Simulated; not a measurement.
# NaCl (honeycomb monolayer): the band gap by level of theory

All numbers come from an electronic-structure code. These are computed values for a spin-unpolarised cell that may be hypothetical; none is a measurement.

A free-standing honeycomb monolayer of NaCl, relaxed with r2SCAN. In-plane lattice: a = 4.511 Å, b = 4.511 Å, γ = 120.0°; thickness between the outer nuclei 0.00 Å. Na is surrounded by 3 Cl at 2.60 Å; Cl is surrounded by 3 Na at 2.60 Å.

```
CELL_PARAMETERS angstrom
4.51073 0.00000 0.00000
-2.25537 3.90641 0.00000
0.00000 0.00000 24.60000
ATOMIC_POSITIONS crystal
Na 0.33333 0.66667 0.33333
Cl 0.66667 0.33333 0.33334
```
Two periodic directions, a and b.

Band edges at fixed r2SCAN geometry:

| level | k mesh | gap (eV) | kind | edges | least direct gap (eV) |
| --- | --- | --- | --- | --- | --- |
| LDA | 6×6×1 | 4.97 | indirect | K → Γ | 5.16 |
| PBE | 6×6×1 | 5.08 | indirect | K → Γ | 5.26 |
| r2SCAN | 6×6×1 | 5.92 | indirect | K → Γ | 6.09 |
| r2SCANh | 6×6×1 | 6.58 | indirect | K → Γ | 6.76 |
| HSE06 | 6×6×1 | 6.33 | indirect | K → Γ | 6.51 |
| PBE0 | 6×6×1 | 7.05 | indirect | K → Γ | 7.23 |

PBE: smearing of 0.02 eV; the others have fixed occupations.
Wave cutoffs: 420 eV, 500 eV (r2SCAN, r2SCANh). Set aside, since their points miss a band edge that the other levels read or their mesh is too coarse: Hartree-Fock.

HSE06 gives an indirect gap of 6.33 eV, from K to Γ; the least direct gap is 6.51 eV at Γ.

r2SCAN covers 68 % of the step from PBE to HSE06. Among these functionals the gap stays indirect.

Time and hardware: 8 timed runs behind this (inputs of 2 atoms) needed 1.9 to 62 s of wall time each (median 29 s), on 2 threads of AMD EPYC 7R13 (Zen 3), plus one NVIDIA H100 GPU for 5 of the runs. For example: LDA single point, 1.9 s on 2 threads; HSE06 single point, 62 s on one NVIDIA H100 GPU, with 2 threads. This isn't a like-for-like benchmark. The hosts were shared with other jobs. The program was a development build.
